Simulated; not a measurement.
All numbers below come from DFT PBE, scalar-relativistic, plane waves, PAW. All cells share a 420 eV cutoff and Γ-centred k meshes spaced about 0.3 Å⁻¹ or finer (0.25 for metals, 2π included). No spin polarisation in the final relaxations.

All energies are static (0 K, no zero-point motion). All come from trial cells, and lower structures may exist.

**Question.** Order these relaxed structures of Mg3ZrN by energy, lowest first, with the energy over the lowest of them.
A.

Space group P4/mmm (No. 123). a = 3.205 Å, b = 3.205 Å, c = 8.797 Å, α = 90.00°, β = 90.00°, γ = 90.00°
```json
{"atom": "Mg", "site": "2h", "symmetry": "4mm", "x": "0.5000", "y": "0.5000", "z": "0.7433"}
{"atom": "Mg", "site": "1b", "symmetry": "4/mmm", "x": "0.0000", "y": "0.0000", "z": "0.5000"}
{"atom": "Zr", "site": "1a", "symmetry": "4/mmm", "x": "0.0000", "y": "0.0000", "z": "0.0000"}
{"atom": "N", "site": "1c", "symmetry": "4/mmm", "x": "0.5000", "y": "0.5000", "z": "0.0000"}
```

B.

Space group P4/nmm:1 (No. 129). a = 3.235 Å, b = 3.235 Å, c = 17.703 Å, α = 90.00°, β = 90.00°, γ = 90.00°
```json
{"atom": "Mg", "site": "2c", "symmetry": "4mm", "x": "0.5000", "y": "0.0000", "z": "0.8077"}
{"atom": "Mg", "site": "2c", "symmetry": "4mm", "x": "0.5000", "y": "0.0000", "z": "0.5627"}
{"atom": "Mg", "site": "2c", "symmetry": "4mm", "x": "0.0000", "y": "0.5000", "z": "0.6867"}
{"atom": "Zr", "site": "2c", "symmetry": "4mm", "x": "0.0000", "y": "0.5000", "z": "0.9375"}
{"atom": "N", "site": "2c", "symmetry": "4mm", "x": "0.5000", "y": "0.0000", "z": "0.9364"}
```

C.

Space group P3m1 (No. 156). a = 3.251 Å, b = 3.251 Å, c = 10.227 Å, α = 90.00°, β = 90.00°, γ = 120.00°
```
atom  site  symmetry       x       y       z
  Mg    1b       3m. 0.3333  0.6667  0.2549
  Mg    1b       3m. 0.3333  0.6667  0.7640
  Mg    1a       3m. 0.0000  0.0000  0.5127
  Zr    1a       3m. 0.0000  0.0000  0.0159
   N    1c       3m. 0.6667  0.3333  0.1324
```

**Answer.** B (0 meV/atom), A (107 meV/atom), C (157 meV/atom). Forms: B P4/nmm; A P4/mmm; C P3m1. Counting Mg or Zr atoms around N (for each partner element, those within 1.25 times its shortest distance or 1.15 times the sum of covalent radii, where it is the nearest in units of that sum or under 1.3; a plus sign parts groups by distance over the sum of covalent radii): B has N 5+1; A has N 4+2; C has N 3+3.

With atoms moved at random, P4/nmm came back. Without a clear test, and held by symmetry: P4/mmm and P3m1.

Some candidate types were left out of the draw beforehand, so a known form may be missing.

Run times: 6 of the runs behind this (PBE cell relaxation; inputs of 5 to 10 atoms) took 16 s to 3.5 min of wall time each (median 51 s), on one thread of Intel Xeon at 2.7 GHz. Launch command: `dft run input.yaml --threads 1 --pin off --max-ram 2560MiB --backend cpu --events-out ev --progress --plain --runs-dir out`. The hosts were shared with other jobs. The program was a development build.
